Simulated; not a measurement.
Input of a run:

The input input:

```
crystal:
  lattice:
    - [0.0, 2.25676728, 2.25676728]
    - [2.25676728, 0.0, 2.25676728]
    - [2.25676728, 2.25676728, 0.0]
  atoms:
    - { symbol: Al, position: [0.75, 0.75, 0.75] }
    - { symbol: Cu, position: [0.0, 0.0, 0.0] }
hamiltonian:
  xc: hse06
  pseudopotentials: { kind: paw }
kpoints:
  mp_grid: { grid: [5, 5, 5] }
  band_path:
    path:
      - [[0.0, 0.0, 0.0], [0.5, 0.0, 0.5], [0.5, 0.25, 0.75], [0.375, 0.375, 0.75], [0.0, 0.0, 0.0], [0.5, 0.5, 0.5], [0.625, 0.25, 0.625], [0.5, 0.25, 0.75], [0.5, 0.5, 0.5], [0.375, 0.375, 0.75]]
      - [[0.625, 0.25, 0.625], [0.5, 0.0, 0.5]]
    npoints: 4
scf:
  occupations: { method: fermi_dirac, width: 0.05 }
  n_extra_bands: 6
output:
  forces: true
  stress: true
  eigenvalues: true
  fatbands: false
```

(1) Predict the band gap on the k mesh.

(2) Estimate the pressure.

Answers

(1) none (metal or under the smearing width).

(2) 111.0 GPa.

Caveat: the k mesh is coarse (spacing up to 0.48 Å⁻¹), so the values aren't converged, least of all with exact exchange; the pressure on the cell as given is tens of GPa; the PAW data sets come from PBE, with cores solved anew for the run's functional, which leaves a small shift of forces and pressure; the thresholds are loose for stress.

The HSE06 band structure behind this (2 atoms in its input) took 24 s of wall time on one NVIDIA H100 GPU, with 2 threads of AMD EPYC 7R13 (Zen 3). The host was shared, and the program was a development build.
